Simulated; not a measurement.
Theory: DFT PBE, scalar-relativistic, plane waves, PAW. Cutoff 420 eV, Γ-centred meshes of about 0.25 Å⁻¹ or finer for metals and 0.3 Å⁻¹ for insulators (2π included), Gaussian smearing. No spin polarisation. Cell and atoms relax within the symmetry of the start, first on a coarse mesh.

One candidate of a structure search for TiAl3 was a random cell (P4mm), with a guessed size:

```
Ti Al
1.0
     4.27415    0.00000    0.00000
     0.00000    4.27415    0.00000
     0.00000    0.00000    3.50245
Ti Al
1 3
Direct
  0.50000 0.50000 0.27309
  0.00000 0.50000 0.02372
  0.50000 0.00000 0.02372
  0.00000 0.00000 0.85025
```

Question: What does it relax into?

Answer: It goes from P4mm at 16.0 Å³/atom to Pm-3m at 15.8 Å³/atom, and is of the Cu3Au (L1_2) type. Conventional cell: a = 3.980 Å. Ti is surrounded by 12 Al at 2.81 Å; Al is surrounded by 4 Ti at 2.81 Å and 8 Al at 2.81 Å.

```
CELL_PARAMETERS angstrom
3.97967 0.00000 0.00000
0.00000 3.97967 0.00000
0.00000 0.00000 3.97967
ATOMIC_POSITIONS crystal
Ti 0.50000 0.50000 0.50000
Al 0.00000 0.50000 0.00000
Al 0.50000 0.00000 0.00000
Al 0.00000 0.00000 0.50000
```

Question: Compare it with the best structure found for TiAl3 at this level.

Answer: It lies 33 meV/atom above the lowest cell, which is no proven ground state. Space group I4/mmm (No. 139), tetragonal, a = 3.899 Å, c = 16.662 Å. Around Ti lie 12 Al at 2.76–2.93 Å; Al on a site of symmetry mmm is surrounded by 8 Al at 2.76–2.85 Å and 4 Ti at 2.78 Å; Al on a site of symmetry -4m2 has 8 Al at 2.76–2.85 Å and 4 Ti at 2.93 Å; Al on a site of symmetry 4mm is surrounded by 4 Ti at 2.76 Å and 8 Al at 2.85 Å. Counting all near atoms (those within 1.25 times the shortest distance at each site), the guess's end and the lowest cell both have Ti 12, Al 12. The lowest cell has 15.8 Å³/atom and no gap on its mesh; the guess's end has none either. The guess's end came back after random moves of its atoms, so it may be a metastable form.

Trial moments fell under 0.15 μB along the way in Pm-3m; another start might hold them. Some types were kept out of the candidates beforehand, so the set may lack a known form.

Wall times, where recorded: PBE single point (4 atoms), 3 s; PBE cell relaxation (3 runs, 4 to 8 atoms), 14 s to 2.6 min each. They ran on one thread of Arm Neoverse V2. Launch command: `dft run input.yaml --threads 1 --pin off --max-ram 2560MiB --backend cpu --events-out ev --progress --plain --runs-dir out`. Each time covers all that its run computed. The hosts were shared with other jobs. The program was a development build.
